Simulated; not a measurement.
**TiAs₂ in the CdI2-type structure**

Computed with an electronic-structure code (plane waves, PAW, 420 eV cutoff): PBE, scalar-relativistic, no spin polarisation, 12×12×6 k-mesh, Gaussian smearing of 0.05 eV; PAW files: the program's generated set soft_2.

```cif
data_structure
_symmetry_space_group_name_H-M 'P 1'
_symmetry_Int_Tables_number 1
_cell_length_a 3.1998
_cell_length_b 3.1998
_cell_length_c 6.1075
_cell_angle_alpha 90.000
_cell_angle_beta 90.000
_cell_angle_gamma 120.000
_cell_volume 54.15
loop_
_atom_site_label
_atom_site_type_symbol
_atom_site_fract_x
_atom_site_fract_y
_atom_site_fract_z
_atom_site_occupancy
Ti1 Ti 0.00000 0.00000 0.00000 1
As1 As 0.33333 0.66667 0.30411 1
As2 As 0.66667 0.33333 0.69589 1
```

The structure was built from a prototype; whether the compound forms in it isn't claimed.

The geometry was relaxed with PBE and stays fixed; the gap of the first row includes a band path, the others are on their meshes. A negative pressure means that the level wants a smaller cell.

```csv
level,k-mesh,gap (eV),P (GPa),rough cost (core-min)
PBE,12×12×6,metal,0.0,–
PBE with spin–orbit coupling,12×12×6,metal,0.0,1.4
PBEsol,12×12×6,metal,-4.5,0.15
```

Question: Give the gap and the pressure for r²SCAN (12×12×6, 500 eV).

Answer: Gap zero (metallic), pressure -1.0 GPa; cost of the order of 24 core-seconds.

Question: Give the gap and the pressure for LDA (12×12×6).

Answer: Gap zero (metallic), pressure -7.0 GPa; cost roughly 9 core-seconds.

**Reading the ladder.**

To first order a pressure P at this geometry moves the equilibrium volume by ΔV/V ≈ P/B0, with B0 = 64 GPa from PBE's equation of state: r²SCAN −0.99/63.8 = −1.6 %, about 17.8 Å³/atom; PBEsol −4.45/63.8 = −7.0 %, about 16.8 Å³/atom; LDA −6.98/63.8 = −11.0 %, about 16.1 Å³/atom (from 18.05). These are estimates, not relaxations, and those over 6 % overshoot where the cell shrinks, since it stiffens.

The pressures rise from LDA over PBEsol to PBE. The gradient terms favour an uneven density and so weaken the binding; PBEsol's are smaller than PBE's, and LDA has none.

Pressures are a third of the stress tensor's trace; costs are rough, on shared cores (Arm Neoverse V1).
